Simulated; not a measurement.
The elements of this relaxed trial crystal are hidden behind letters.

```
lattice vectors (Å)
   5.4661    0.0000    0.0000
  -2.7331    4.7338    0.0000
   0.0000    0.0000    8.9224
fractional positions
X 0.3333 0.6667 0.9375
X 0.6667 0.3333 0.4375
Z 0.6667 0.3333 0.0624
Z 0.3333 0.6667 0.5624
Q 0.0114 0.5057 0.9979
Q 0.4943 0.5057 0.9979
Q 0.4943 0.9886 0.9979
Q 0.3333 0.6667 0.7564
Q 0.6667 0.3333 0.2564
Q 0.5057 0.0114 0.4979
Q 0.5057 0.4943 0.4979
Q 0.9886 0.4943 0.4979
```

Level of theory: DFT PBE, scalar-relativistic, plane waves, PAW. The final run on the 12-atom cell used 420 eV, a Γ-centred 6×6×4 mesh, 0.02 eV smearing and no spin polarisation.

- Space group: P6_3mc (No. 186)
- Conventional cell: a = 5.466 Å, c = 8.922 Å
- Volume per atom: 19.24 Å³
- Density: 2.37 g/cm³
- Energy over the elements: −2.109 eV/atom
- Gap on the 6×6×4 mesh of the 12-atom cell: 4.04 eV

Energies are uncorrected and count from the elements' standard states at the same level.

Q: X is a p-block element of period 3, Z is a p-block element of period 4 and Q is a p-block element of period 2. Which elements are they?

A: X = Si, Z = Ge, Q = O, so the formula is SiGeO4. Density times volume gives a mean mass of 2.37 × 19.24/1.6605 = 27.5 u per atom, and this set has 27.5 u. Around Si lie 4 O at 1.62 Å; Ge is surrounded by 4 O at 1.73 Å; O on a site of symmetry m is surrounded by 1 Si at 1.62 Å and 1 Ge at 1.73 Å; 1 more site not described. Other sets within the hints have nearly the same mass, so mass alone doesn't settle it; this one was computed.

Kohn–Sham gaps at this level usually fall short of measured ones. A later test with randomly moved atoms led to a structure 61 meV/atom lower, so this end is a saddle point or a shallow minimum.

Wall times with 12 atoms in the input, where recorded: PBE single point, 3.2 s; PBE cell relaxation, 15 s. They ran on 4 threads of Arm Neoverse V2. Launch command: `dft run input.yaml --threads 4 --pin off --max-ram 8192MiB --backend cpu --events-out ev --progress --plain --runs-dir out`. Each time covers all that its run computed. The hosts were shared with other jobs. The program was a development build.
